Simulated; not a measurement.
This Mg3ZnTe4 structure is the end of a relaxation. The cell was found from a structure generator's guess, not taken from experiment.

All numbers below come from an electronic-structure code, DFT PBE, scalar-relativistic, plane waves, PAW. Cutoff 420 eV, Γ-centred mesh, Gaussian smearing, no spin polarisation.

```
CELL_PARAMETERS angstrom
4.53318 0.00000 0.00000
0.00000 4.53318 0.00000
0.00000 0.00000 12.92369
ATOMIC_POSITIONS crystal
Mg 0.00000 0.00000 0.75663
Mg 0.50000 0.50000 0.50000
Mg 0.00000 0.00000 0.24337
Zn 0.50000 0.50000 0.00000
Te 0.50000 0.00000 0.62834
Te 0.00000 0.50000 0.37166
Te 0.50000 0.00000 0.11486
Te 0.00000 0.50000 0.88514
```

Formation energies are uncorrected and refer to the elements' standard structures at the same level.

Task: What space group does it have?

Result: P-4m2 (No. 115), with Mg and Zn ordered on zinc blende sites. Conventional cell: a = 4.533 Å, c = 12.924 Å. Around Mg on a site of symmetry 2mm lie 4 Te at 2.81 Å; Mg on a site of symmetry -4m2 is surrounded by 4 Te at 2.81 Å; around Zn lie 4 Te at 2.71 Å; Te on its first site is surrounded by 4 Mg at 2.81 Å; 1 more site not described.

Task: How far does it lie from the elements in energy?

Result: −0.768 eV/atom. It lies below the elements, which doesn't yet make it stable against other compounds or structures.

Task: Is it a metal?

Result: No, the gap on the 6×6×2 mesh is 1.82 eV.

The last run used a 6×6×2 mesh (in the run's order of axes) for its 8-atom cell and Gaussian smearing of 0.02 eV. Spin–orbit coupling, which can matter for Te, is left out. Kohn–Sham gaps at this level usually fall short of measured ones. The missing spin–orbit coupling can work the other way here. The reference form of Te is held partly by dispersion forces, which this level lacks. A later test with randomly moved atoms came back to the same energy, though modes that don't fit the test's cell weren't probed.

Wall-clock times with 8 atoms in the input, where recorded: PBE single point, 6.8 s; PBE cell relaxation (2 runs), 50 to 71 s each. They ran on one thread of Intel Xeon 6975P-C (Granite Rapids). Launch command: `dft run input.yaml --threads 1 --pin off --max-ram 2560MiB --backend cpu --events-out ev --progress --plain --runs-dir out`. The times give a sense of scale, and aren't a controlled comparison. The hosts were shared with other jobs. The program was a development build.
